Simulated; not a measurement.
Input

```yaml
crystal:
  lattice:
    - [2.8789949022, 0.0, 0.0]
    - [-1.4394974511, 2.4932827227, 0.0]
    - [0.0, 0.0, 4.8135819534]
  atoms:
    - { symbol: Pd, position: [0.3333333333, 0.6666666667, 0.25], spin: 0.329 }
    - { symbol: Pd, position: [0.6666666667, 0.3333333333, 0.75], spin: 0.329 }
hamiltonian:
  xc: pbe
  pseudopotentials:
    kind: paw
    paw:
      Pd: "pseudopotentials/Pd.paw"
basis:
  ecutwfc: 420
  fft_grid_basis: typed
kpoints:
  mp_grid: { grid: [15, 15, 8], shift: [0, 0, 0] }
magnetization:
  spin_polarized: true
scf:
  occupations: { method: fermi_dirac, width: 0.05 }
  lower_state_search: "off"
output:
  stress: true
```

Terminal output

```
Engine: dft, x86_64-unknown-linux-gnu
Pseudopotentials: kind: paw
Pseudopotential: Pd, paw, valence charge 18, recommended cutoff 420 eV (normal) 
Functional definition: PBE
  parameter kappa = 0.804
  parameter beta = 0.06672455060314922
  exchange = pbe_x(kappa = kappa, mu = beta*pi^2/3)
  correlation = pbe_c(beta = beta)
Crystal: 2 atoms, lattice volume = 34.553 Å³
Basis set: ecut = 420 eV, 701 PW (Γ)
Bands: 23, of which v1, the nominal top of the filled ones, is band 18 counted from 1 (17 counted from 0)
Symmetry: 24 space group operations
Space group: P63/mmc (ITA 194), of the structure as read, at distance tolerance 3.3e-5 Å
Magnetic group: BNS 194.263 (UNI 1493), of the structure as read, at distance tolerance 3.3e-5 Å
k-points: 135 of 1800
Non-local potential: Pd, projectors of the file, l = 0: 2, l = 1: 2, l = 2: 2, l = 3: 1
PAW form: soft (Blöchl's): semilocal exchange-correlation on the pseudo side does not see the compensation charge
PAW one-centre angular grid: Pd, 590 points (default); XC on 64 Gauss nodes
Initial density: superposition of atomic densities (chi_scale 0.1, normalization cell)
Starting moments: Σ|m| = 0.658 μB on 2 of 2 sites
Initial wavefunctions: pseudopotential atomic-orbital guess
Functional: x = pbe(κ = 0.804, μ = 0.2195149727645171), c = pbe(β = 0.06672455060314922)
SCF iter   1: F=—  HF=-13947.436030 eV  |F-HF|=—  |Δ(HF+E_count)|=         —  Δρ=7.42e-2 (↑7.42e-2 ↓7.20e-2)  dr2=8.04e0  dr2_m=4.12e-3  M=0.602 μB ∫|m|=0.612 μB  β_m=0.30  ethr=3.10e-3  ⟨swp⟩=5.4  Hψ=26253  notcnv=0
spin=Collinear: Kerker preconditioning applied to the charge; magnetization (m = ρ↑ − ρ↓) channel mixes plain (no charge-response kernel on spin).
SCF iter   2: F=—  HF=-13946.050856 eV  |F-HF|=—  |Δ(HF+E_count)|=    1.39e0  Δρ=4.09e-2 (↑3.93e-2 ↓4.09e-2)  dr2=2.46e0  dr2_m=1.67e-3  M=0.625 μB ∫|m|=0.644 μB  β_m=1.00  ethr=3.10e-3  ⟨swp⟩=2.5  Hψ=12770  notcnv=0  defer=75
SCF iter   3: F=—  HF=-13945.477164 eV  |F-HF|=—  |Δ(HF+E_count)|=   5.74e-1  Δρ=1.43e-2 (↑1.43e-2 ↓1.40e-2)  dr2=1.21e-1  dr2_m=1.40e-3  M=0.667 μB ∫|m|=0.700 μB  β_m=1.00  ethr=3.10e-3  ⟨swp⟩=2.1  Hψ=10448  notcnv=0  defer=75
SCF iter   4: F=—  HF=-13945.478981 eV  |F-HF|=—  |Δ(HF+E_count)|=   1.82e-3  Δρ=2.66e-3 (↑2.36e-3 ↓2.66e-3)  dr2=3.34e-3  dr2_m=4.32e-4  M=0.697 μB ∫|m|=0.737 μB  β_m=1.00  ethr=3.37e-4  ⟨swp⟩=2.0  Hψ=13929  notcnv=0  defer=113
SCF iter   5: F=—  HF=-13945.480071 eV  |F-HF|=—  |Δ(HF+E_count)|=   1.09e-3  Δρ=2.07e-3 (↑2.07e-3 ↓1.85e-3)  dr2=1.66e-3  dr2_m=1.69e-4  M=0.715 μB ∫|m|=0.759 μB  β_m=1.00  ethr=9.27e-6  ⟨swp⟩=2.1  Hψ=8869  notcnv=0  defer=113
SCF iter   6: F=—  HF=-13945.481281 eV  |F-HF|=—  |Δ(HF+E_count)|=   1.21e-3  Δρ=6.70e-4 (↑5.10e-4 ↓6.70e-4)  dr2=7.81e-5  dr2_m=7.90e-5  M=0.728 μB ∫|m|=0.774 μB  β_m=0.30  ethr=4.61e-6  ⟨swp⟩=2.0  Hψ=10251  notcnv=0  defer=113
Mixer restart at iter 6: flushing history
spin-set hold released at iteration 6 (site moments contracting): the magnetisation degrees of freedom join the quasi-Newton model from the next iteration; the mixer history was flushed
SCF iter   7: F=—  HF=-13945.481612 eV  |F-HF|=—  |Δ(HF+E_count)|=   3.31e-4  Δρ=7.10e-4 (↑5.24e-4 ↓7.10e-4)  dr2=5.91e-5  dr2_m=1.02e-4  M=0.733 μB ∫|m|=0.780 μB  β_m=0.65  ethr=2.17e-7  ⟨swp⟩=1.5  Hψ=7326  notcnv=0  defer=113
SCF iter   8: F=—  HF=-13945.482069 eV  |F-HF|=—  |Δ(HF+E_count)|=   4.57e-4  Δρ=5.12e-4 (↑5.12e-4 ↓4.17e-4)  dr2=6.74e-6  dr2_m=6.72e-5  M=0.753 μB ∫|m|=0.804 μB  β_m=0.82  ethr=1.64e-7  ⟨swp⟩=2.0  Hψ=10940  notcnv=0  defer=113
SCF iter   9: F=—  HF=-13945.482106 eV  |F-HF|=—  |Δ(HF+E_count)|=   3.70e-5  Δρ=2.18e-4 (↑7.32e-5 ↓2.18e-4)  dr2=9.44e-6  dr2_m=5.90e-6  M=0.761 μB ∫|m|=0.814 μB  β_m=0.81  ethr=1.87e-8  ⟨swp⟩=2.0  Hψ=10813  notcnv=0  defer=113
iter 10 did not close the SCF: its close was put off for a magnetic moment that had not settled (scf_convergence_deferred on its scf_iter line)
SCF iter  10: F=-13945.482107 eV  HF=-13945.482107 eV  |F-HF|=5.84e-8  |Δ(HF+E_count)|=   7.09e-7  Δρ=1.61e-5 (↑7.87e-6 ↓1.61e-5)  dr2=5.98e-8  dr2_m=3.11e-8  M=0.764 μB ∫|m|=0.818 μB  β_m=0.90  ethr=2.78e-10  ⟨swp⟩=2.9  Hψ=24887  notcnv=0
iter 11 did not close the SCF: its close was put off for a magnetic moment that had not settled (scf_convergence_deferred on its scf_iter line)
SCF iter  11: F=-13945.482107 eV  HF=-13945.482107 eV  |F-HF|=2.85e-9  |Δ(HF+E_count)|=   8.15e-8  Δρ=5.01e-6 (↑2.86e-6 ↓5.01e-6)  dr2=1.41e-8  dr2_m=1.29e-9  M=0.764 μB ∫|m|=0.818 μB  β_m=0.95  ethr=1.66e-10  ⟨swp⟩=2.0  Hψ=19565  notcnv=0
SCF iter  12: F=-13945.482107 eV  HF=-13945.482107 eV  |F-HF|=1.29e-10  |Δ(HF+E_count)|=   7.25e-9  Δρ=8.69e-7 (↑8.69e-7 ↓5.16e-7)  dr2=5.31e-10  dr2_m=5.20e-11  M=0.764 μB ∫|m|=0.819 μB  ethr=3.92e-11  ⟨swp⟩=2.0  Hψ=17274  notcnv=0
SCF 1 converged in 12 iterations: F = -13945.482107 eV  dr2 = 5.31e-10
SCF converged after 12 iterations
Magnetization: 0.7638 μB (18.3819 up, 17.6181 down)
Absolute magnetization: 0.8185 μB (∫|ρ↑−ρ↓|, with the PAW one-centre terms)
Spin contamination: 0.0026 ħ² per cell (⟨S²⟩ above its minimum at these occupations)
Per-site moments (μB) at R_I (Å): [(0.3942537094507438, 1.187585397164384), (0.394253709450744, 1.187585397164384)]
Free energy (F): -13945.482107 eV
Harris-Foulkes:  -13945.482107 eV  (|F-HF|=1.29e-10)
Internal energy: -13945.447912 eV  (E = F + TS)
E sigma→0 (E₀):  -13945.465009 eV
Entropy (-TS):   -0.034195 eV (-17.097 meV/atom)
Fermi energy:    15.980945 eV
--- Per-component energies (eV) ---
  E_band       = -393.453474
  E_kinetic    = 1022.109400
  E_local      = -3938.892417  (includes V_loc(G=0)·N_el)
  E_nonlocal   = 435.451469
  E_hartree    = 1583.195831
  E_xc         = -334.597084
  E_vxc        = -419.449593  (∫ρ·V_xc dr)
  E_paw        = -7500.703186  (= ΣΔE_a)
  E_vpaw       = -659.062989  (= ΣTr[D̂ρ^β])
  E_aug_tail   = 0.000376  (compensation charges beyond the density's cutoff)
  E_ewald      = -5212.012302
  E_smearing   = -0.034195  (= −TS)
  E_closure    = 0.000000  (closes the sum)
  Σ components = -13945.482107   (vs F -13945.482107, Δ=0.00e0)
--- Stress (GPa, compression-positive) ---
      -13.541223       0.000000      -0.000000
       -0.000000     -13.541223      -0.000000
       -0.000000      -0.000000     -13.739216
  P = ⅓ Tr σ = -13.6072 GPa (-136.072 kbar)
```

Launched by

```sh
dft run input.yaml --threads 1 --pin off --max-ram 3584MiB --backend cpu --events-out ev --progress --plain --runs-dir out
```

On 1 thread of Intel(R) Xeon(R) Platinum 8259CL CPU @ 2.50GHz (Skylake/Cascade Lake) (shared host) this took about 28 s of wall time and 24 s of CPU time.
